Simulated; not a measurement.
All numbers below come from an electronic-structure code, DFT PBE, scalar-relativistic, plane waves, PAW, and for the lanthanide a 4f-in-core norm-conserving potential. Cutoff 690 eV, Γ-centred meshes of about 0.25 Å⁻¹ or finer for metals and 0.3 Å⁻¹ for insulators (2π included), Gaussian smearing. No spin polarisation.

All energies are static (0 K, no zero-point motion).

Two forms of SmZn were relaxed alike.

A.

```yaml
crystal:
  lattice:
    - [3.57585, 0.00000, 0.00000]
    - [-1.78792, 3.09678, 0.00000]
    - [0.00000, 0.00000, 4.66776]
  atoms:
    - { symbol: Sm, position: [0.00000, 0.00000, 0.00000] }
    - { symbol: Zn, position: [0.33333, 0.66667, 0.50000] }
```

B.

```yaml
crystal:
  lattice:
    - [3.86012, 0.00000, 0.00000]
    - [0.00000, 3.86012, 0.00000]
    - [0.00000, 0.00000, 6.71844]
  atoms:
    - { symbol: Sm, position: [0.50000, 0.00000, 0.16917] }
    - { symbol: Sm, position: [0.00000, 0.50000, 0.83083] }
    - { symbol: Zn, position: [0.50000, 0.00000, 0.62047] }
    - { symbol: Zn, position: [0.00000, 0.50000, 0.37953] }
```

Problem. Which would you expect to be lower, and how large is the difference?

Solution. B is lower, by 72 meV/atom. A has space group P-6m2 (No. 187), 25.8 Å³/atom and no gap on its mesh; B has space group P4/nmm (No. 129), 25.0 Å³/atom and no gap. Counting all near atoms (those within 1.25 times the shortest distance at each site; a plus sign parts nearer from farther groups), A has Sm 6+6, Zn 6+6 and B has Sm 5+5, Zn 9+1. The denser one is the lower, and pressure would at first widen the difference. In A, around Sm lie 6 Zn at 3.12 Å and 6 Sm at 3.58 Å; around Zn lie 6 Sm at 3.12 Å and 6 Zn at 3.58 Å. In B, around Sm lie 5 Zn at 3.03–3.07 Å, 4 Sm at 3.55 Å, 1 Zn at 3.69 Å and 4 Sm at 3.86 Å; Zn is surrounded by 5 Sm at 3.03–3.07 Å, 4 Zn at 3.17 Å, 1 Sm at 3.69 Å and 4 Zn at 3.86 Å. Both come from trial cells of a structure search, whose lowest cell (caesium chloride type, Pm-3m, 23.8 Å³/atom) lies 212 meV/atom below the lower of the two. The part of the Crystallography Open Database at hand lists SmZn in space group No. 221, which no cell shown has.

Cells relaxed within their symmetry can be saddle points. Some types were kept out of the candidates beforehand, so the set may lack a known form.

The lanthanide is trivalent by construction, without f bands, f moments or other valences.

Timing: 3 of the runs behind this (PBE cell relaxation; inputs of 2 to 4 atoms) took 3.5 to 11 min of wall time each, on one thread of Intel Xeon at 2.5 GHz (Skylake/Cascade Lake). Launch command: `dft run input.yaml --threads 1 --pin off --max-ram 2816MiB --backend cpu --events-out ev --progress --plain --runs-dir out`. The hosts were shared with other jobs. The program was a development build.
